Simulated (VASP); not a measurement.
Crystal: BaCu.

```
Ba Cu
1.0
     0.00000    2.98757    2.98757
     2.98757    0.00000    2.98757
     2.98757    2.98757    0.00000
Ba Cu
1 1
Cartesian
  0.0000 0.0000 0.0000
  2.9876 2.9876 2.9876
```

The cell was built by a generator and needn't be a form met in nature.

Base run:

* Program: VASP 6.6.1
* Functional: PBEsol
* Potentials or basis: VASP PAW PBE potentials, release 64 (Ba_sv, Cu)
* Cutoff: 520 eV
* k mesh: 8 × 8 × 8
* Occupations: fermi-dirac, width 0.05 eV
* Spin: no spin polarisation

Its results: pressure 9.0 GPa.

Question: After a change of settings the same cell gave: pressure 9.5 GPa. Which change was it?
A. functional from PBEsol to r2SCAN; further incar settings from ALGO = Fast; EDIFF = 1e-07 to ALGO = Normal; EDIFF = 1e-07
B. functional from PBEsol to AM05
C. functional from PBEsol to BLYP
D. functional from PBEsol to RPBE

Answer: B.

Caveats: the PAW data sets were made with another functional, which shifts forces and pressure a little.

Not every run made on this cell is shown here.

Time and hardware: 15 timed runs behind this (inputs of 2 atoms) took 36 s to 3.6 min of wall time each (median 81 s), on one MPI rank of Intel Xeon Platinum 8259CL (Skylake/Cascade Lake) or Intel Xeon Platinum 8488C (Sapphire Rapids). The hosts were shared with other jobs.
